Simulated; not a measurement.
## A plane-wave run on Tl$_{3}$AsS$_{3}$

Input file of the program:

```yaml
crystal:
  lattice:
    - [6.17304, -0.011654, 0.007531]
    - [-1.699261, 5.961192, 0.001905]
    - [-1.677121, -2.235605, 5.494126]
  atoms:
    - { symbol: Tl, position: [0.984668, 0.988385, 0.584081] }
    - { symbol: Tl, position: [0.577554, 0.976401, 0.980171] }
    - { symbol: Tl, position: [0.009007, 0.6395, 0.004044] }
    - { symbol: As, position: [0.448606, 0.432575, 0.451144] }
    - { symbol: S, position: [0.425725, 0.396961, 0.052403] }
    - { symbol: S, position: [0.074759, 0.433005, 0.44902] }
    - { symbol: S, position: [0.435254, 0.077751, 0.406735] }
kpoints:
  mp_grid: { grid: [3, 3, 4], shift: [0.0, 0.0, 0.5] }
magnetization:
  spin_polarized: false
scf:
  occupations: { method: fermi_dirac, width: 0.0164 }
  lower_state_search: "off"
  max_iter: 200
hamiltonian:
  pseudopotentials: { kind: paw }
  xc: pbesol
basis:
  ecutwfc: 420
  fft_grid_basis: typed
output:
  forces: true
  stress: true
  eigenvalues: true
  bader: true
  populations: true
  elf: true
  write_potential: true
  volumetric_format: npy
  dos:
    e_range: [-12, 8]
    de: 0.05
    projected: { site_lists: { As: [As], S: [S], Tl: [Tl] } }
checkpoint:
  read: saved_state
```

The run starts from an earlier solution of this cell. 

Parts of the output:

```
Pseudopotentials: kind: paw
Pseudopotential: Tl, paw, valence charge 13, recommended cutoff 420 eV (normal), Tl.paw
Pseudopotential: As, paw, valence charge 15, recommended cutoff 420 eV (normal), As.paw
Pseudopotential: S, paw, valence charge 6, recommended cutoff 420 eV (normal), S.paw
Functional definition: PBEsol
  exchange = pbesol_x
  correlation = pbesol_c
Crystal: 7 atoms, lattice volume = 202.198 Å³
Basis set: ecut = 420 eV, 3989 PW (Γ), exchange–correlation on 90×90×90 points (8 copies of the dense FFT grid, shifted against one another)
Bands: 44, of which v1, the nominal top of the filled ones, is band 36 counted from 1 (35 counted from 0)
Symmetry: 1 space group operations
Space group: P1 (ITA 1), of the structure as read, at distance tolerance 5.9e-5 Å
k-points: 18 of 36 (time reversal used)
Initial density: read from a saved state, or passed on in memory by an earlier SCF of this step, an earlier step, the calling program or the single point that the run made first
Functional: x = pbesol(κ = 0.804, μ = 0.1235), c = pbesol(β = 0.046)
SCF iter   1: F=—  Δρ=2.81e-4  dr2=2.00e-4
SCF iter   2: F=—  Δρ=1.46e-4  dr2=4.92e-5
SCF iter   3: F=—  Δρ=3.85e-5  dr2=4.23e-6
SCF iter   4: F=—  Δρ=1.25e-5  dr2=5.13e-7
SCF iter   5: F=-41356.1912 eV  Δρ=4.86e-6  dr2=4.80e-8
Free energy (F): -41356.1912 eV
Harris-Foulkes:  -41356.1912 eV  (|F-HF|=5.59e-8)
Internal energy: -41356.1912 eV  (E = F + TS)
E sigma→0 (E₀):  -41356.1912 eV
Fermi energy:    6.2109 eV
--- Per-component energies (eV) ---
  E_band       = -412.5128
  E_kinetic    = 1412.8819
  E_local      = -5753.9004  (includes V_loc(G=0)·N_el)
  E_nonlocal   = 378.2058
  E_hartree    = 2455.6896
  E_xc         = -1050.4779
  E_vxc        = -763.1660  (∫ρ·V_xc dr)
  E_paw        = -33593.5546  (= ΣΔE_a)
  E_vpaw       = -597.9152  (= ΣTr[D̂ρ^β])
  E_aug_tail   = 0.0001  (compensation charges beyond the density's cutoff)
  E_ewald      = -5206.3027
  E_core_change = 1.2671  (= ΣΔE_core)
  E_smearing   =  0.0000  (= −TS)
--- Forces (eV/Å), atoms counted from 1 ---
  atom   1  Tl     0.1074     0.2473     0.0872
  atom   2  Tl     0.1500     0.2457     0.0961
  atom   3  Tl     0.1326    -0.4202     0.0564
  atom   4  As    -0.4440     1.7832    -0.5519
  atom   5  S     -0.4739     0.1897     0.3092
  atom   6  S      0.3048    -0.0159    -0.2245
  atom   7  S      0.2231    -2.0298     0.2273
--- Stress (GPa, compression-positive) ---
       -2.7025      -0.4498       0.2816
       -0.4498       0.4463      -0.1370
        0.2816      -0.1370      -3.2503
  P = ⅓ Tr σ = -1.8355 GPa (-18.355 kbar)
--- Löwdin populations: 7 sites ---
  site symbol       q [e]
     0     Tl     12.8379
     1     Tl     12.8495
     2     Tl     12.8227
     3     As     14.5243
     4      S      6.2777
     5      S      6.2712
     6      S      6.1985
  spilling = 0.0030 (of n_electrons = 72.0000)
--- Bader charges: 7 sites ---
  site symbol  charge [e]  shift [e]
     0     Tl      0.5251     0.0000
     1     Tl      0.5130     0.0000
     2     Tl      0.5321     0.0000
     3     As      0.7351     0.0006
     4      S     -0.7653     0.0008
     5      S     -0.7644     0.0009
     6      S     -0.7757     0.0023
```

Origin: a strained cell with displaced atoms, so it need not be a known compound. Caveats: atoms or cell far from equilibrium.

Run time: the run behind this (7 atoms in its input) needed 41 s on 2 threads (processor not recorded). The program was a development build.
